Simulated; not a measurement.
## HfZn2: from a trial structure to a relaxed crystal

Method: DFT PBE, scalar-relativistic, plane waves, PAW. Cutoff 420 eV, Γ-centred k mesh, Gaussian smearing, no spin polarisation in the final step.

The start puts HfZn2 on the marcasite structure type (Pnnm, No. 58), with Hf in place of Fe, Zn in place of S, at a guessed volume.

```
Hf Zn
1.0
     4.65475    0.00000    0.00000
     0.00000    5.68109    0.00000
     0.00000    0.00000    3.54652
Hf Zn
2 4
Direct
  0.00000 0.00000 0.00000
  0.50000 0.50000 0.50000
  0.20040 0.37870 0.00000
  0.79960 0.62130 0.00000
  0.70040 0.12130 0.50000
  0.29960 0.87870 0.50000
```

Cell and atoms relax at zero pressure; the relaxation can't lower the symmetry of the start. After a coarse first stage the cell is made exact in the group found at 0.06 Å.

The zero of energy is the elements' standard structures at the same level; no fitted shifts are applied.

Q: Describe the relaxed structure.

A: It ends in Immm (No. 71). Conventional cell: a = 3.006 Å, b = 4.238 Å, c = 8.297 Å. Hf has 10 Zn at 2.81–2.92 Å and 2 Hf at 3.01 Å; Zn has 1 Zn at 2.67 Å, 5 Hf at 2.81–2.92 Å and 6 Zn at 2.99–3.01 Å.

```cif
data_structure
_symmetry_space_group_name_H-M 'Immm'
_symmetry_Int_Tables_number 71
_cell_length_a 3.0056
_cell_length_b 4.2383
_cell_length_c 8.2968
_cell_angle_alpha 90.000
_cell_angle_beta 90.000
_cell_angle_gamma 90.000
_cell_volume 105.69
loop_
_atom_site_label
_atom_site_type_symbol
_atom_site_symmetry_multiplicity
_atom_site_Wyckoff_symbol
_atom_site_fract_x
_atom_site_fract_y
_atom_site_fract_z
_atom_site_occupancy
Hf1 Hf 2 a 0.00000 0.00000 0.00000 1
Zn1 Zn 4 i 0.50000 0.50000 0.83889 1
```

Q: What are its volume, energy, density and gap?

A: The volume per atom is 17.61 Å³, the density is 9.72 g/cm³ and the energy over the elements is 0.05 eV/atom. The gap on the 18×18×18 mesh is 0 eV (a metal).

The final run used a 18×18×18 mesh on its 3-atom cell and 0.10 eV smearing. For metals, differences of a few meV/atom aren't resolved. Spin–orbit coupling is left out. A structure relaxed within its symmetry needn't be a true minimum. The steps took roughly 13 core-minutes in all.